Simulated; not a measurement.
## Polymorphs of SiAs4

The calculation used an electronic-structure code, DFT PBE, scalar-relativistic, plane waves, PAW. Settings: cutoff 420 eV, Γ-centred meshes spaced at most about 0.3 Å⁻¹, and about 0.25 Å⁻¹ or finer for metals (2π included), Gaussian smearing. No spin polarisation.

The zero of energy is the elements' standard structures at the same level; no fitted shifts are applied.

These are static total energies at zero pressure. Larger cells and other orderings weren't all tried, so the list isn't exhaustive. No dispersion correction is applied, so the spacing and binding between layers, chains or molecules are poorly described (P-3m1), and this can change margins and order among such cells. The reference form of As is held partly by dispersion forces, which this level lacks.

Invented guesses were relaxed alike, and ends that match in structure were merged. ΔE counts from the first row. Coordination counts As atoms around Si (those within 1.25 times the shortest such distance or 1.15 times the sum of covalent radii, 1.27 where that leaves under three; the shortest distance is added where it exceeds 1.18 times the sum of covalent radii). The ends were matched against large subsets of the Crystallography Open Database and the Materials Project, so a missing match doesn't prove that a structure is unreported.

| # | reached from | type and space group | atoms | Å³/atom | coordination | ΔE (meV/atom) | gap on mesh (eV) | in databases |
| --- | --- | --- | --- | --- | --- | --- | --- | --- |
| 1 | Co4H type (P-3m1) | P-3m1 (No. 164) | 5 | 22.0 | Si 6 | 0 | 0.00 | no match |
| 2 | ScAg4 type (I4/m) | I4/m (No. 87) | 5 | 22.3 | Si 4 | 33 | 0.00 | no match |
| 3 | CrB4 type (Immm) | Immm (No. 71) | 5 | 20.6 | Si 8 from 2.8 Å | 92 | 0.00 | no match |
| 4 | NiHg4 type (Im-3m) | Im-3m (No. 229) | 5 | 21.4 | Si 8 | 240 | 0.00 | no match |
| 5 | SnI4 type (P-43m) | P-43m (No. 215) | 5 | 21.7 | Si 4 | 382 | 0.00 | no match |
| 6 | Mn4N type (Pm-3m) | Pm-3m (No. 221) | 5 | 21.4 | Si 6 | 535 | 0.00 | no match |

The lowest: Space group P-3m1 (No. 164), trigonal, a = 3.503 Å, c = 10.333 Å. Around Si lie 6 As at 2.54 Å; As on its first site is surrounded by 3 Si at 2.54 Å; around As on its second site lie 3 As at 2.48 Å. Its energy over the elements is +0.22 eV/atom. It can't be a ground state, since the elements alone are lower. An observed structure of this formula, if there is one, may be missing.

```cif
data_structure
_symmetry_space_group_name_H-M 'P 1'
_symmetry_Int_Tables_number 1
_cell_length_a 3.5030
_cell_length_b 3.5030
_cell_length_c 10.3331
_cell_angle_alpha 90.000
_cell_angle_beta 90.000
_cell_angle_gamma 120.000
_cell_volume 109.81
loop_
_atom_site_label
_atom_site_type_symbol
_atom_site_fract_x
_atom_site_fract_y
_atom_site_fract_z
_atom_site_occupancy
Si1 Si 0.00000 0.00000 0.00000 1
As1 As 0.33333 0.66667 0.85052 1
As2 As 0.33333 0.66667 0.43075 1
As3 As 0.66667 0.33333 0.14948 1
As4 As 0.66667 0.33333 0.56925 1
```

The second: Space group I4/m (No. 87), tetragonal, a = 7.992 Å, c = 3.499 Å. Around Si lie 4 As at 2.53 Å; around As lie 2 As at 2.48 Å and 1 Si at 2.53 Å. Counting As atoms around Si, the first has Si 6 and the second has Si 4. The first holds As–As nets (shortest 2.48 Å); the second holds As–As chains (shortest 2.48 Å). Cells relaxed within their symmetry can be saddle points. Some structure types and database cells were kept out of the candidates from the start, so a known form may be missing.
